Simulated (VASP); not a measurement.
Hg, 1 atom in the cell. It takes space group Fmmm (No. 69, orthorhombic). The conventional cell has a = 3.892 Å, b = 5.394 Å, c = 5.614 Å, α = 90.00°, β = 90.00°, γ = 90.00°. Around Hg (site symmetry mmm) lie 8 Hg at 3.33 to 3.42 Å.  The cell isn't the ideal one: xy shear strain of +4 %, crystal datasets.

```yaml
Program: VASP 6.6.1
Task: electric field gradients
Functional: PBE
Potentials_or_basis: VASP PAW PBE potentials, release 64 (Hg)
Cutoff: 520 eV
k_mesh: 16 × 16 × 16
Occupations: fermi-dirac, width 0.05 eV
Spin: no spin polarisation
Dipole_correction: no
Further_INCAR_settings: ALGO = Fast; EDIFF = 1e-08; NBANDS = 12
```

Potentials or basis: VASP PAW PBE potentials, release 64 (Hg).

Run with:

```console
$ cat potpaw_PBE.64/Hg/POTCAR > POTCAR
$ mpirun -np 1 vasp_std > vasp.out
```

Hardware: 1 thread of Intel(R) Xeon(R) 6975P-C (Granite Rapids) (shared host).

Question: How long does it take, and how much memory?

Answer: Wall time 90 s on 1 thread of Intel(R) Xeon(R) 6975P-C (Granite Rapids) (shared host), peak memory 0.33 GiB. Counts: scf iterations 14, k points 621.
